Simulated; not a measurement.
# HfO2 monolayer (2H): following an unstable mode

Wanted: the energy along a soft mode of HfO2 monolayer (2H) and the structure at the end.

Program: an electronic-structure code. Level of theory: DFT PBEsol, scalar-relativistic, plane waves, PAW. Results are calculated unless marked as measured.

### 1. The structure

The cell holds 3 atoms: 1 Hf and 2 O. Cell: a = 3.084 Å, b = 3.084 Å, c = 28.700 Å, α = 90.0°, β = 90.0°, γ = 120.0°. Vacuum lies along c.

Coordinates:

```cif
data_structure
_symmetry_space_group_name_H-M 'P 1'
_symmetry_Int_Tables_number 1
_cell_length_a 3.0838
_cell_length_b 3.0838
_cell_length_c 28.7000
_cell_angle_alpha 90.000
_cell_angle_beta 90.000
_cell_angle_gamma 120.000
_cell_volume 236.36
loop_
_atom_site_label
_atom_site_type_symbol
_atom_site_fract_x
_atom_site_fract_y
_atom_site_fract_z
_atom_site_occupancy
Hf1 Hf 0.33333 0.66667 0.34843 1
O2 O 0.66667 0.33333 0.38877 1
O3 O 0.66667 0.33333 0.30810 1
```

### 2. Response at finite wavevector

The cell comes from relaxations at this level that are not shown. Stability and thermal properties need the whole zone. Linear response on a 6×6×1 q mesh gives force constants as far as a supercell of that size would, and the tensors from the zone-centre run are typed in so that the long-range dipole term is interpolated apart.

input.yaml

```yaml
crystal:
  lattice:
    - [3.0837656031, 0.0, 0.0]
    - [-1.5418828015, 2.6706193516, 0.0]
    - [0.0, 0.0, 28.7]
  atoms:
    - { symbol: Hf, position: [0.3333333333, 0.6666666667, 0.3484320557] }
    - { symbol: O, position: [0.6666666667, 0.3333333333, 0.3887651227] }
    - { symbol: O, position: [0.6666666667, 0.3333333333, 0.3080989888] }
  periodic: [true, true, false]
kpoints:
  mp_grid: { grid: [12, 12, 1] }
hamiltonian:
  xc: pbesol
scf:
  occupations: { method: fixed }
output:
  eigenvalues: true
phonons:
  method: dfpt
  qmesh: [6, 6, 1]
  temperatures: { t_max: 1000, t_step: 50 }
  qpath:
    path:
      - [0.0, 0.0, 0.0]
      - [0.5, 0.0, 0.0]
      - [0.33333333, 0.33333333, 0.0]
      - [0.0, 0.0, 0.0]
    npoints: 10
  isolated: true
  non_analytic_term:
    high_frequency_dielectric_tensor: [[1.6983, 0.0, 0.0], [0.0, 1.6983, 0.0], [0.0, 0.0, 1.116]]
    born_effective_charges:
      - { species: Hf, tensor: [[4.6398, 0.0, 0.0], [0.0, 4.6398, 0.0], [0.0, 0.0, 0.817]] }
      - { species: O, tensor: [[-2.3199, 0.0, 0.0], [0.0, -2.3199, 0.0], [0.0, 0.0, -0.4085]] }
      - { species: O, tensor: [[-2.3199, 0.0, 0.0], [0.0, -2.3199, 0.0], [0.0, 0.0, -0.4085]] }
    source: "zone-centre run at this cell"
```

On the command line:

```sh
$ dft run input.yaml --threads 8 --pin off --max-ram 14336MiB --backend cpu --events-out ev --progress --plain --runs-dir out
```

Numbers of over 12 decimals in the logs are rounded to 6 here.

Log:

```text
Warning: phonons: the dynamical matrix that this run interpolates holds no multipole term above the dipole-dipole one, and a site of this crystal is no centre of inversion, so its interpolated transverse optical and acoustic branches and sound speeds can stay off near Gamma, and the density of states and the thermodynamics with them. What a run solves at a wave vector of phonons.qpoints, Gamma apart, where the deck admits one, is free of this, and under fd what a larger phonons.supercell samples
Warning: crystal.symmetry: narrowed to the stabiliser of the run's FFT grids — unitary ops 12 → 6. A phonons.method: dfpt run fills in the rows of the dynamical matrix that it does not solve by its symmetry operations, which is exact only for operations that map its FFT grids onto themselves: filled in by any other, the frequencies could depend on the order in which like atoms are typed, or, by more than the grids' own error, on where the crystal sits among the grids' points. Excluded: 6 operations. The run can therefore solve more perturbations, solve them on more k-points, or both, and cost more. [rest of the remark cut]
Engine: dft, aarch64-unknown-linux-gnu
Pseudopotentials: kind: paw
Pseudopotential: Hf, paw, valence charge 26, recommended cutoff 420 eV (normal), Hf.paw
Pseudopotential: O, paw, valence charge 6, recommended cutoff 420 eV (normal), O.paw
Functional definition: PBEsol
  exchange = pbesol_x
  correlation = pbesol_c
Crystal: 3 atoms, lattice volume = 236.361 Å³
Basis set: ecut = 420 eV, 4607 PW (Γ), exchange–correlation on 48×48×384 points (8 copies of the dense FFT grid, shifted against one another)
Bands: 23, of which v1, the nominal top of the filled ones, is band 19 counted from 1 (18 counted from 0)
Symmetry: 12 space group operations
k-points: 19 of 144 (irreducible under 6 space group operations, time reversal used)
Non-local potential: Hf, projectors of the file, l = 0: 3, l = 1: 2, l = 2: 2, l = 3: 3
Non-local potential: O, projectors of the file, l = 0: 2, l = 1: 2, l = 2: 1
PAW form: soft (Blöchl's): semilocal exchange-correlation on the pseudo side does not see the compensation charge
PAW frozen core: Hf, regenerated for the run's functional, and the local potential with it (the file was generated under x = pbe(κ = 0.804, μ = 0.219515), c = pbe(β = 0.066725))
PAW frozen core: O, regenerated for the run's functional, and the local potential with it (the file was generated under x = pbe(κ = 0.804, μ = 0.219515), c = pbe(β = 0.066725))
PAW one-centre angular grid: Hf, 590 points (default); XC on 64 Gauss nodes
PAW one-centre angular grid: O, 110 points (default); XC on 64 Gauss nodes
Initial density: superposition of atomic densities (neutral atoms: chi_scale 0, normalization atom), corrected by the library's trained network
Initial wavefunctions: pseudopotential atomic-orbital guess
Functional: x = pbesol(κ = 0.804, μ = 0.123457), c = pbesol(β = 0.046)
SCF iter   1: F=—  HF=-16722.852973 eV  |F-HF|=—  |Δ(HF+E_count)|=         —  Δρ=6.91e-3  dr2=8.41e-2  ethr=1.77e-3  ⟨swp⟩=6.9  Hψ=2603  notcnv=0  defer=38
preconditioner: auto → Resta (q_TF=auto, 2.012 Å⁻¹)  ε∞=1.7  [insulator: Δε(μ)=1.857 eV  Ē_g=17.494 eV  n_scr=18 (ndim 8)  ℏωp=14.5 eV  f_vac=0.824  ε∞_Penn≈1.7  vacuum switching on, ρ_ref=2.2e-2 e/Å³]
SCF iter   2: F=—  HF=-16722.842916 eV  |F-HF|=—  |Δ(HF+E_count)|=   1.01e-2  Δρ=3.73e-3  dr2=3.12e-2  ethr=2.21e-4  ⟨swp⟩=3.7  Hψ=1110  notcnv=0  defer=38
SCF iter   3: F=—  HF=-16722.836547 eV  |F-HF|=—  |Δ(HF+E_count)|=   6.37e-3  Δρ=1.46e-3  dr2=2.20e-3  ethr=8.21e-5  ⟨swp⟩=3.0  Hψ=869  notcnv=0  defer=38
SCF iter   4: F=—  HF=-16722.836748 eV  |F-HF|=—  |Δ(HF+E_count)|=   2.00e-4  Δρ=2.97e-4  dr2=1.11e-4  ethr=5.78e-6  ⟨swp⟩=4.1  Hψ=1243  notcnv=0  defer=38
SCF iter   5: F=—  HF=-16722.836732 eV  |F-HF|=—  |Δ(HF+E_count)|=   1.58e-5  Δρ=1.10e-4  dr2=1.23e-5  ethr=2.92e-7  ⟨swp⟩=3.4  Hψ=1096  notcnv=0  defer=38
SCF iter   6: F=—  HF=-16722.836740 eV  |F-HF|=—  |Δ(HF+E_count)|=   8.06e-6  Δρ=2.39e-5  dr2=9.86e-7  ethr=3.22e-8  ⟨swp⟩=3.7  Hψ=1060  notcnv=0  defer=38
SCF iter   7: F=—  HF=-16722.836840 eV  |F-HF|=—  |Δ(HF+E_count)|=   1.00e-4  Δρ=6.89e-6  dr2=7.10e-8  ethr=2.59e-9  ⟨swp⟩=3.3  Hψ=1048  notcnv=0  defer=37
SCF iter   8: F=—  HF=-16722.836840 eV  |F-HF|=—  |Δ(HF+E_count)|=   3.93e-8  Δρ=1.78e-6  dr2=7.59e-9  ethr=1.87e-10  ⟨swp⟩=3.6  Hψ=1081  notcnv=0  defer=37
SCF iter   9: F=—  HF=-16722.836840 eV  |F-HF|=—  |Δ(HF+E_count)|=   1.81e-9  Δρ=6.18e-7  dr2=6.49e-10  ethr=2.00e-11  ⟨swp⟩=3.5  Hψ=899  notcnv=0  defer=37
SCF iter  10: F=—  HF=-16722.836840 eV  |F-HF|=—  |Δ(HF+E_count)|=  2.11e-10  Δρ=1.82e-7  dr2=4.57e-11  ethr=1.71e-12  ⟨swp⟩=3.2  Hψ=1015  notcnv=0  defer=37
SCF iter  11: F=-16722.836840 eV  HF=-16722.836840 eV  |F-HF|=1.82e-11  |Δ(HF+E_count)|=  1.82e-11  Δρ=3.17e-8  dr2=1.86e-12  ethr=1.00e-12  ⟨swp⟩=18.0  Hψ=3944  notcnv=0
SCF 1 converged in 11 iterations: F = -16722.836840 eV  dr2 = 1.86e-12
  greatest PAW one-centre occupation: 0.999 electrons in one spin orbital (limit 2), on the Hf atom at site 0 (counted from 0), in its partial waves of l = 3
NSCF: frozen V_eff on 19 k-points
NSCF: frozen V_eff on 43 k-points
DFPT response loops at q = (0, 0, 0) (fractional): preconditioner auto → none (the input reference at scf.mixing.eps_inf says where Resta's filter doesn't serve); β = 0.50; Broyden in place of MSR1
NSCF: frozen V_eff on 156 k-points
DFPT response loops at q = (0, 0.166667, 0) (fractional): mixed as the last ones told, above
NSCF: frozen V_eff on 156 k-points
DFPT response loops at q = (0, 0.333333, 0) (fractional): mixed as the last ones told, above
NSCF: frozen V_eff on 86 k-points
DFPT response loops at q = (0, -0.5, 0) (fractional): mixed as the last ones told, above
NSCF: frozen V_eff on 288 k-points
DFPT response loops at q = (0.166667, 0.166667, 0) (fractional): mixed as the last ones told, above
NSCF: frozen V_eff on 288 k-points
DFPT response loops at q = (0.166667, 0.333333, 0) (fractional): mixed as the last ones told, above
NSCF: frozen V_eff on 156 k-points
DFPT response loops at q = (0.333333, 0.333333, 0) (fractional): mixed as the last ones told, above
SCF converged after 11 iterations
Free energy (F): -16722.836840 eV
Harris-Foulkes:  -16722.836840 eV  (|F-HF|=1.82e-11)
Internal energy: -16722.836840 eV  (E = F + TS)
E sigma→0 (E₀):  -16722.836840 eV
Fermi energy:    -8.226220 eV
--- Per-component energies (eV) ---
  E_band       = -858.201051
  E_kinetic    = 771.477213
  E_local      = -105057.336775  (includes V_loc(G=0)·N_el)
  E_nonlocal   = -1140.582567
  E_hartree    = 51835.947451
  E_xc         = -443.054439
  E_vxc        = -452.425269  (∫ρ·V_xc dr)
  E_paw        = -7111.778232  (= ΣΔE_a)
  E_vpaw       = 1348.766456  (= ΣTr[D̂ρ^β])
  E_aug_tail   = 0.004835  (compensation charges beyond the density's cutoff)
  E_ewald      = 44421.164006
  E_core_change = 1.321667  (= ΣΔE_core)
  E_smearing   = -0.000000  (= −TS)
  E_closure    = -0.000000  (closes the sum)
  Σ components = -16722.836840   (vs F -16722.836840, Δ=0.00e0)
--- Band table (eV; the first three rows and the last of 19) ---
  k-point 0: bands = [... 15 lower, -11.3960, -9.9750, -9.9750, -8.4475, -4.5764, -2.8026, -1.9908, -1.9908]
  k-point 1: bands = [... 15 lower, -11.2864, -10.0870, -10.0699, -8.3833, -4.4591, -2.9425, -1.9507, -1.6782]
  k-point 2: bands = [... 15 lower, -10.9879, -10.3482, -10.3148, -8.2862, -4.8179, -2.2678, -1.9305, -1.8124]
  k-point 18: bands = [... 15 lower, -11.0607, -10.8521, -9.6830, -8.4812, -6.1270, -3.1638, -0.3720, 0.7561]
--- Phonons (Γ-DFPT): 6 representative perturbations + reference (Σ response iterations 24) ---
  ASR residual: 4.544e-5 → 0.000e0 eV/Å²; symmetrization residual: 1.549e-6 eV/Å²
  The last average, over the group as it would stand without the narrowing to the FFT grids, took up to 1.243e-6 eV/Å² of the zone centre's force constants
  ASR residual per site (eV/Å²): 4.54e-5 3.82e-5 3.78e-5
  Γ frequencies (cm⁻¹): -173.50 -173.50 0.00 0.00 0.00 378.99 378.99 552.17 694.78
--- Phonons (arbitrary-q DFPT): 7 irreducible q on the 6×6×1 mesh ---
  q = [0.0000, 0.0000, 0.0000] (star 1, of the zone-centre solve; hermiticity 1.02e-7, symmetrization 8.22e-11, taken by the last average 4.09e-8): -173.50 -173.50 -0.00 0.00 0.00 378.99 378.99 552.17 694.78
  q = [0.0000, 0.1667, 0.0000] (star 6, 9 solved perturbations on 78 of 144 k-point pairs; hermiticity 1.46e-7, symmetrization 1.43e-10, taken by the last average 1.67e-8): -82.52 -70.95 66.97 74.10 129.82 362.07 508.04 551.27 688.64
  q = [0.0000, 0.3333, 0.0000] (star 6, 9 solved perturbations on 78 of 144 k-point pairs; hermiticity 2.40e-7, symmetrization 1.61e-10, taken by the last average 8.84e-8): -80.68 123.96 208.76 234.17 249.06 326.47 454.95 549.03 679.30
  q = [0.0000, -0.5000, 0.0000] (star 3, 9 solved perturbations on 43 of 144 k-point pairs; hermiticity 2.03e-7, symmetrization 1.42e-10, taken by the last average 9.34e-8): -92.83 149.88 259.96 277.37 305.87 306.60 429.62 540.54 675.11
  q = [0.1667, 0.1667, 0.0000] (star 6, 6 solved perturbations in 666 linear systems a pass and spin channel, the states on 144 of 144 k-point pairs; hermiticity 9.15e-8, symmetrization 2.14e-11, taken by the last average 3.54e-7): -73.09 131.40 137.42 199.09 239.74 341.90 467.78 550.44 680.98
  q = [0.1667, 0.3333, 0.0000] (star 12, 9 solved perturbations on 144 of 144 k-point pairs: no pair is spared here; hermiticity 7.60e-8, symmetrization 0.00e0, taken by the last average 2.99e-7): -95.05 182.51 210.26 253.60 330.86 331.98 432.23 535.11 673.77
  q = [0.3333, 0.3333, 0.0000] (star 2, 6 solved perturbations in 327 linear systems a pass and spin channel, the states on 78 of 144 k-point pairs; hermiticity 1.17e-7, symmetrization 4.03e-8, taken by the last average 2.82e-7): -106.00 205.34 230.80 241.50 351.33 365.62 422.04 520.21 670.40
  sum rule: each row above includes the acoustic sum rule's correction from the zone centre's row sums; it moved no ω² by more than (0.81 cm⁻¹)²
  mesh force constants: q→R imaginary residual 4.84e-19; ASR residual 4.544e-5 → 0.000e0 eV/Å²; symmetrization residual 7.105e-15 eV/Å²
  interpolated dispersion: 31 rows × 9 modes
  density of states and harmonic sums: on the 24×24×1 q-mesh, interpolated from the force constants of a 6×6×1 supercell (with the dipole–dipole term of supplied tensors)
  largest difference from the sums on the solved wave vectors: F 4.04e-2 eV, S 5.30e-5 and C_V 1.25e-5 eV/K
  zero-point energy: 0.172720 eV/cell   skipped modes (ω ≤ 0): 74, of them read as no rigid motion or as one in doubt: 71 (1.127e0 modes/cell left out, lowest -173.50 cm⁻¹)   left out of the sums: 1.26e-1 of the cell's modes: C_V's classical limit lies that fraction below 3 k_B per atom; for a crystal, a wire or a layer, F and S can be off by more, and a phonons.interpolated_qmesh denser along its periods is the remedy for the sampling
```

The job ended after 6.9 min (8 threads of Arm Neoverse V1, shared host; peak memory 2.2 GiB).

This step gave:

| Item | Value |
| --- | --- |
| gap on the k-mesh | 2.004 eV |
| sum-rule residual before enforcement | 4.54e-5 eV/Å² |
| lowest frequency on the path | -173.5 cm⁻¹ |
| point group | -6m2 |
| highest frequency on the path or at a solved wavevector | 694.8 cm⁻¹ |
| area per atom | 2.745 Å² |
| highest optical mode at the zone centre (no LO-TO term) | 694.8 cm⁻¹ |
| lowest optical zone-centre mode | -173.5 cm⁻¹ |
| lowest mode on the q mesh (acoustic modes at Γ apart) | -173.5 cm⁻¹ |

Frequencies (cm⁻¹) solved at each irreducible wavevector; negative means imaginary. Frequencies by wavevector, by row:

```
q in reciprocal lattice units  star  mode 1  mode 2  mode 3  mode 4  mode 5  mode 6  mode 7  mode 8  mode 9
                        0 0 0     1  -173.5  -173.5       0       0       0     379     379   552.2   694.8
                   0 0.1667 0     6   -82.5     -71      67    74.1   129.8   362.1     508   551.3   688.6
                   0 0.3333 0     6   -80.7     124   208.8   234.2   249.1   326.5   454.9     549   679.3
                     0 -0.5 0     3   -92.8   149.9     260   277.4   305.9   306.6   429.6   540.5   675.1
              0.1667 0.1667 0     6   -73.1   131.4   137.4   199.1   239.7   341.9   467.8   550.4     681
              0.1667 0.3333 0    12     -95   182.5   210.3   253.6   330.9     332   432.2   535.1   673.8
              0.3333 0.3333 0     2    -106   205.3   230.8   241.5   351.3   365.6     422   520.2   670.4
```

Interpolated from a 6×6×1 q mesh, with the LO-TO term (at Γ the limit along the path; where Γ stands inside the path, tables give the limit on arrival). The phonon branches at the labelled points (cm⁻¹):

```csv
point,branch 1,branch 2,branch 3,branch 4,branch 5,branch 6,branch 7,branch 8,branch 9
Γ,-174,-174,0,0,0,379,379,552,695
halfway,-71,98,141,175,186,344,480,556,684
M,-93,150,260,277,306,307,430,540,675
halfway,-99,190,220,261,332,343,426,531,673
K,-106,205,231,242,351,366,422,520,670
halfway,-73,131,137,199,240,342,468,550,681
Γ,-174,-174,0,0,0,379,379,552,695
```

The phonon branches as a text plot (rows in cm⁻¹):

```
    677 |********************************************************
    641 |
    604 |
    568 |*      ******                              *******     *
    532 | ******      ******************************       *****
    496 | **  ******                                  *****  ***
    460 |           ****                          ****
    423 |               **************************
    387 |*****                                             ******
    351 |     ********            *************************
    315 |             **************           ***
    279 |               ************              **
    243 |             ************* **************  **
    206 |           ****           *******************
    170 |       ******         ****            *****  ***
    134 |     ******  *********                     **   **
     98 |   **  ******                                *******
     62 |     ****                                    **********
     25 | ****                                             *****
    -11 |***                                                    *
    -47 |
    -83 |     ***********************        **************
   -119 |   **                       ********              **
   -155 |*****                                               ****
         Γ                   M           K                      Γ
```

Symmetry leaves 7 wavevectors to solve. The lowest mode among them, the acoustic zeros apart, lies at Γ and is imaginary, 173.5i cm⁻¹, so the energy falls along it.

### 3. The mode frozen in, largest atomic shift 0 Å

The mode followed lies at Γ with frequency 173.5i cm⁻¹ and is 2-fold degenerate, the softest among the wavevectors solved. At small amplitude the distorted cell has space group no. 1 by a symmetry search on the positions. The undistorted cell that holds it gives the zero of energy on the same k mesh.

input.yaml, the sections that differ from step 2:

```yaml
scf:
  occupations: { method: gaussian, width: 0.02 }
output:
  forces: true
  stress: true
  eigenvalues: true
# crystal, kpoints, hamiltonian: as in step 2
# phonons: removed
```

Log:

```text
[...]
Crystal: 3 atoms, lattice volume = 236.361 Å³
Basis set: ecut = 420 eV, 4607 PW (Γ), exchange–correlation on 48×48×384 points (8 copies of the dense FFT grid, shifted against one another)
Bands: 23, of which v1, the nominal top of the filled ones, is band 19 counted from 1 (18 counted from 0)
Symmetry: 12 space group operations
[...]
--- Band table (eV; the first three rows and the last of 19) ---
  k-point 0: bands = [... 15 lower, -11.3958, -9.9747, -9.9747, -8.4472, -4.5762, -2.8023, -1.9905, -1.9905]
  k-point 1: bands = [... 15 lower, -11.2862, -10.0867, -10.0696, -8.3831, -4.4589, -2.9422, -1.9504, -1.6779]
  k-point 2: bands = [... 15 lower, -10.9876, -10.3480, -10.3145, -8.2859, -4.8177, -2.2676, -1.9301, -1.8121]
  k-point 18: bands = [... 15 lower, -11.0605, -10.8519, -9.6828, -8.4809, -6.1267, -3.1635, -0.3716, 0.7564]
[key lines of the parts left out:]
SCF converged after 7 iterations
Free energy (F): -16722.836840 eV
Fermi energy:    -7.223930 eV
P = ½ c Tr σ = 0.0014 N/m
```

It took 1.8 s on 8 threads; peak memory 0.6 GiB; 11 s of CPU time.

Numbers from this step:

| Item | Value |
| --- | --- |
| energy from the undistorted cell | 0 meV/atom |

### 4. The mode frozen in, largest atomic shift 0.14 Å

The atoms are moved along the unstable eigenvector, the largest shift by 0.14 Å, with the cell fixed.

input.yaml

```yaml
crystal:
  lattice:
    - [3.0837656031, 0.0, 0.0]
    - [-1.5418828015, 2.6706193516, 0.0]
    - [0.0, 0.0, 28.7]
  atoms:
    - { symbol: Hf, position: [0.3333333333, 0.6666666667, 0.3484320557] }
    - { symbol: O, position: [0.6264183526, 0.3422974524, 0.3887651227] }
    - { symbol: O, position: [0.7069149807, 0.3243692143, 0.3080989888] }
  periodic: [true, true, false]
kpoints:
  mp_grid: { grid: [12, 12, 1] }
hamiltonian:
  xc: pbesol
scf:
  occupations: { method: gaussian, width: 0.02 }
output:
  forces: true
  stress: true
  eigenvalues: true
  write_density: true
  write_potential: true
  elf: true
  volumetric_format: npy
```

Log:

```text
[...]
Crystal: 3 atoms, lattice volume = 236.361 Å³
Basis set: ecut = 420 eV, 4607 PW (Γ), exchange–correlation on 48×48×384 points (8 copies of the dense FFT grid, shifted against one another)
Bands: 23, of which v1, the nominal top of the filled ones, is band 19 counted from 1 (18 counted from 0)
Symmetry: 1 space group operations
[...]
k-points: 74 of 144 (time reversal used)
[...]
--- Band table (eV; the first three rows and the last of 74) ---
  k-point 0: bands = [... 15 lower, -11.3583, -9.9354, -9.9336, -8.4741, -4.5750, -2.7283, -2.2473, -2.1935]
  k-point 1: bands = [... 15 lower, -11.2521, -10.0398, -10.0288, -8.4166, -4.4371, -2.9371, -2.3143, -1.8134]
  k-point 2: bands = [... 15 lower, -10.9709, -10.2800, -10.2659, -8.3270, -4.7233, -2.4659, -2.3482, -1.2723]
  k-point 73: bands = [... 15 lower, -11.2043, -10.9046, -9.7176, -8.4629, -5.5358, -1.5594, -1.0445, -0.4770]
[key lines of the parts left out:]
SCF converged after 8 iterations
Free energy (F): -16722.856048 eV
Fermi energy:    -7.123751 eV
P = ½ c Tr σ = 1.2350 N/m
```

Elapsed: 8.1 s, on 8 threads; peak memory 0.84 GiB.

This step gave:

| Quantity | Value |
| --- | --- |
| gap on the k-mesh | 2.329 eV |
| energy from the undistorted cell | -6.403 meV/atom |

The energy, extrapolated to zero smearing, is -6.40 meV/atom against the undistorted cell.

(Continued in part 2 of 3.)

[Logs are printed without paths, hosts, clocks, repeated set-up lines and the standing remarks that a program may print on its own settings, such as how far it seeks lower states.]

[Hosts, paths, dates, database ids (printed as entryN), source tags and the programs' standing remarks are cut or masked in the printed files.]
